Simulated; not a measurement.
Method: DFT PBE, scalar-relativistic, plane waves, PAW. All cells share a 420 eV cutoff and Γ-centred k meshes spaced at most about 0.3 Å⁻¹ (about 0.25 or finer for metals, 2π included). No spin polarisation.

These are static total energies at zero pressure.

Compare these two cells of Mg₂ZnTeS₂, each relaxed at this level.

A.

```cif
data_structure
_symmetry_space_group_name_H-M 'I4/mmm'
_symmetry_Int_Tables_number 139
_cell_length_a 3.8043
_cell_length_b 3.8043
_cell_length_c 17.0017
_cell_angle_alpha 90.000
_cell_angle_beta 90.000
_cell_angle_gamma 90.000
_cell_volume 246.06
loop_
_atom_site_label
_atom_site_type_symbol
_atom_site_symmetry_multiplicity
_atom_site_Wyckoff_symbol
_atom_site_fract_x
_atom_site_fract_y
_atom_site_fract_z
_atom_site_occupancy
Mg1 Mg 4 e 0.50000 0.50000 0.32036 1
Zn1 Zn 2 b 0.50000 0.50000 0.00000 1
Te1 Te 2 a 0.00000 0.00000 0.00000 1
S1 S 4 e 0.50000 0.50000 0.17101 1
```

B.

```cif
data_structure
_symmetry_space_group_name_H-M 'Imm2'
_symmetry_Int_Tables_number 44
_cell_length_a 4.1750
_cell_length_b 12.3198
_cell_length_c 5.8879
_cell_angle_alpha 90.000
_cell_angle_beta 90.000
_cell_angle_gamma 90.000
_cell_volume 302.85
loop_
_atom_site_label
_atom_site_type_symbol
_atom_site_symmetry_multiplicity
_atom_site_Wyckoff_symbol
_atom_site_fract_x
_atom_site_fract_y
_atom_site_fract_z
_atom_site_occupancy
Mg1 Mg 4 d 0.00000 0.31901 0.02457 1
Zn1 Zn 2 a 0.00000 0.00000 0.96063 1
Te1 Te 2 b 0.50000 0.00000 0.23522 1
S1 S 4 d 0.00000 0.16570 0.75251 1
```

Question: Which is lower in energy, and by how much?

Answer: B is lower, by 135 meV/atom. A has space group I4/mmm (No. 139), 20.5 Å³/atom and no gap on its mesh; B has space group Imm2 (No. 44), 25.2 Å³/atom and a gap of 1.85 eV. Counting S or Te atoms around Mg and Zn (for each partner element, those within 1.25 times its shortest distance or 1.15 times the sum of covalent radii, where it is the nearest in units of that sum or under 1.3; a plus sign parts groups by distance over the sum of covalent radii), A has Mg 6, Zn 4+2 and B has Mg 4, Zn 4. The lower one is the more open, so pressure narrows the difference. In A, Mg has 1 S at 2.54 Å, 4 S at 2.69 Å and 1 Te at 3.05 Å; Zn has 4 Te at 2.69 Å and 2 S at 2.91 Å; Te is surrounded by 4 Zn at 2.69 Å and 2 Mg at 3.05 Å; S has 1 Mg at 2.54 Å, 4 Mg at 2.69 Å and 1 Zn at 2.91 Å. In B, Mg is surrounded by 3 S at 2.48–2.49 Å and 1 Te at 2.81 Å; Zn has 2 S at 2.38 Å and 2 Te at 2.64 Å; Te is surrounded by 2 Zn at 2.64 Å and 2 Mg at 2.81 Å; S is surrounded by 1 Zn at 2.38 Å and 3 Mg at 2.48–2.49 Å. Both come from invented guesses.

These runs have no spin–orbit coupling, which can matter for Te. Kohn–Sham gaps at this level usually fall short of measured ones. The missing spin–orbit coupling can work the other way here. Cells relaxed within their symmetry can be saddle points.
